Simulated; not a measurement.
# What a trial cell of Y2MgGe2 relaxes into

The calculation used an electronic-structure code, DFT PBE, scalar-relativistic, plane waves, PAW. Cutoff 420 eV, Γ-centred k mesh, Gaussian smearing, no spin polarisation in the final step.

This is the end of a relaxation of cell and atoms.

```yaml
crystal:
  lattice:
    - [4.94271, 0.00000, 0.00000]
    - [-2.47136, 4.28051, 0.00000]
    - [0.00000, 0.00000, 5.93676]
  atoms:
    - { symbol: Y, position: [0.33333, 0.66667, 0.27162] }
    - { symbol: Y, position: [0.66667, 0.33333, 0.72838] }
    - { symbol: Mg, position: [0.00000, 0.00000, 0.00000] }
    - { symbol: Ge, position: [0.33333, 0.66667, 0.76918] }
    - { symbol: Ge, position: [0.66667, 0.33333, 0.23082] }
```

Formation energies are uncorrected and refer to the elements' standard structures at the same level.

What space group does it have?

P-3m1 (No. 164). Conventional cell: a = 4.943 Å, c = 5.937 Å. Y is coordinated by 5 Ge at 2.86–2.98 Å and 3 Mg at 3.28 Å; Mg is coordinated by 6 Ge at 3.17 Å and 6 Y at 3.28 Å; Ge has 5 Y at 2.86–2.98 Å and 3 Mg at 3.17 Å.

What is its formation energy per atom?

-0.60 eV/atom.

Is it a metal?

Yes, bands cross the Fermi level on the 12×12×6 mesh.

The final run used a 12×12×6 mesh on its 5-atom cell and 0.10 eV smearing. The k mesh leaves about 4 meV/atom of noise in metals. The cell came from a trial start, so Y2MgGe2 may not exist in this structure.

Cost: 3 runs of about 2.8 core-minutes in all, on Arm Neoverse V1 (shared hosts).